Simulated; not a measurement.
## Settings compared: GeTeI

Input:

```yaml
crystal:
  lattice:
    - [7.418119, 0.0, 0.0]
    - [0.400912, 5.845419, 3.852561]
    - [-1.154522, -0.995341, 3.852561]
  atoms:
    - { symbol: Ge, position: [0.75337, 0.51507, 0.61913] }
    - { symbol: Ge, position: [0.24663, 0.48493, 0.38087] }
    - { symbol: Te, position: [0.09445, 0.25352, 0.92048] }
    - { symbol: Te, position: [0.90555, 0.74648, 0.07952] }
    - { symbol: I, position: [0.63647, 0.20036, 0.21804] }
    - { symbol: I, position: [0.36353, 0.79964, 0.78196] }
kpoints:
  mp_grid: { grid: [3, 3, 5], shift: [0.5, 0.5, 0.5] }
magnetization:
  spin_polarized: false
scf:
  occupations: { method: fermi_dirac, width: 0.0144 }
hamiltonian:
  pseudopotentials: { kind: paw }
  xc: pbe
basis:
  ecutwfc: 420
output:
  forces: true
  stress: true
  eigenvalues: true
```

The command:

```bash
dft run input.yaml --threads 1 --pin off --max-ram 2560MiB --backend cpu --events-out ev --progress --plain --runs-dir out
```

Origin of the cell: a known structure type with other elements, at an estimated volume, so it need not be a known compound.

Output of this run (shortened):

```
Pseudopotentials: kind: paw
Pseudopotential: Ge, paw, valence charge 14, recommended cutoff 420 eV (normal), Ge.paw
Pseudopotential: Te, paw, valence charge 16, recommended cutoff 420 eV (normal), Te.paw
Pseudopotential: I, paw, valence charge 17, recommended cutoff 420 eV (normal), I.paw
Functional definition: PBE
  exchange = pbe_x(kappa = kappa, mu = beta*pi^2/3)
  correlation = pbe_c(beta = beta)
Crystal: 6 atoms, lattice volume = 195.500 Å³
Basis set: ecut = 420 eV, 3811 PW (Γ), exchange–correlation on 100×96×60 points (8 copies of the dense FFT grid, shifted against one another)
Bands: 57, of which v1, the nominal top of the filled ones, is band 47 counted from 1 (46 counted from 0)
Symmetry: 2 space group operations
Space group: P-1 (ITA 2), of the structure as read, at distance tolerance 5.8e-5 Å
[… 7 lines left out …]
Initial density: superposition of atomic densities (neutral atoms: chi_scale 0, normalization atom), corrected by the library's trained network
Functional: x = pbe(κ = 0.804, μ = 0.219515), c = pbe(β = 0.066725)
SCF iter   1: F=—  HF=-37575.699552 eV  Δρ=3.25e-3  dr2=3.11e-2  defer=14
SCF iter   2: F=—  HF=-37575.691713 eV  Δρ=1.50e-3  dr2=9.45e-3  defer=62
SCF iter   3: F=—  HF=-37575.690097 eV  Δρ=6.43e-4  dr2=1.75e-3  defer=62
SCF iter   4: F=—  HF=-37575.689827 eV  Δρ=3.26e-4  dr2=4.87e-4  defer=62
SCF iter   5: F=—  HF=-37575.689689 eV  Δρ=9.96e-5  dr2=5.49e-5  defer=62
SCF iter   6: F=—  HF=-37575.689676 eV  Δρ=3.94e-5  dr2=4.03e-6  defer=62
SCF iter   7: F=—  HF=-37575.689677 eV  Δρ=1.47e-5  dr2=6.74e-7  defer=62
SCF iter   8: F=-37575.689677 eV  HF=-37575.689677 eV  Δρ=5.29e-6  dr2=6.84e-8
SCF 1 converged in 8 iterations: F = -37575.689677 eV  dr2 = 6.84e-8
SCF converged after 8 iterations
Free energy (F): -37575.689677 eV
Harris-Foulkes:  -37575.689677 eV  (|F-HF|=2.96e-8)
Internal energy: -37575.685721 eV  (E = F + TS)
E sigma→0 (E₀):  -37575.687699 eV
Entropy (-TS):   -0.003956 eV (-0.659 meV/atom)
Fermi energy:    6.780473 eV
--- Per-component energies (eV) ---
  E_band       = -1614.720569
  E_kinetic    = 952.202690
  E_local      = -11477.906776  (includes V_loc(G=0)·N_el)
  E_nonlocal   = 24.847297
  E_hartree    = 5837.041899
  E_xc         = -651.851152
  E_vxc        = -588.859381  (∫ρ·V_xc dr)
  E_paw        = -22986.052875  (= ΣΔE_a)
  E_vpaw       = -2199.089231  (= ΣTr[D̂ρ^β])
  E_aug_tail   = 0.000221  (compensation charges beyond the density's cutoff)
  E_ewald      = -9273.967025
  E_smearing   = -0.003956  (= −TS)
  Σ components = -37575.689677   (vs F -37575.689677, Δ=0.00e0)
--- Forces (eV/Å), atoms counted from 1 ---
  atom   1  Ge     0.433417     0.009723     0.132294
  atom   2  Ge    -0.433417    -0.009723    -0.132294
  atom   3  Te     0.246283     0.133495     0.081372
  atom   4  Te    -0.246283    -0.133495    -0.081372
  atom   5  I      0.176380     0.180275     0.093751
  atom   6  I     -0.176380    -0.180275    -0.093751
  max |Σ_I F_I| component: 0.00e0 eV/Å
--- Stress (GPa, compression-positive) ---
       -0.284812      -1.609232       0.242598
       -1.609231      -0.744070      -0.011581
        0.242599      -0.011582      -2.676575
  P = ⅓ Tr σ = -1.2352 GPa (-12.352 kbar)
```

The same input was run again with these changes:

1. `accuracy` default → low; `scf.occupations.method` fermi_dirac → methfessel_paxton; `scf.occupations.width` 0.0144 → 0.1
2. `hamiltonian.pseudopotentials` { kind: paw } → { kind: nc }
3. `kpoints.mp_grid.grid` [3, 3, 5] → [2, 2, 2]
4. `scf.mixing.preconditioner` default → kerker_dos

| run | end | SCF iterations | P (GPa) | max force component (eV/Å) | moment (μB) | ΔE(σ→0) (meV/atom) |
| --- | --- | --- | --- | --- | --- | --- |
| base | converged | 8 | -1.24 | 0.433 | – | 0 |
| 1 | converged | 8 | -1.24 | 0.430 | – | -0.23 |
| 2 | converged | 11 | -3.76 | 0.382 | – | – |
| 3 | converged | 7 | -1.93 | 0.563 | – | -53.40 |
| 4 | converged | 9 | -1.24 | 0.433 | – | 0.00 |

Energies are compared only where functional, datasets, charge and starting cell are the same.

Not properties of the system: run 3 (too coarse or loose: `kpoints.mp_grid.grid` = [2, 2, 2]).

Caveats of the base run: no spin-orbit coupling, though heavy elements are present; the k mesh is coarse if the cell is a metal.

Run 2: the cutoff lies below the datasets' advice.

The base run ran for 21 s on 1 thread of Arm Neoverse V1, on a shared host, peak memory 0.54 GiB, from the program's own first density.
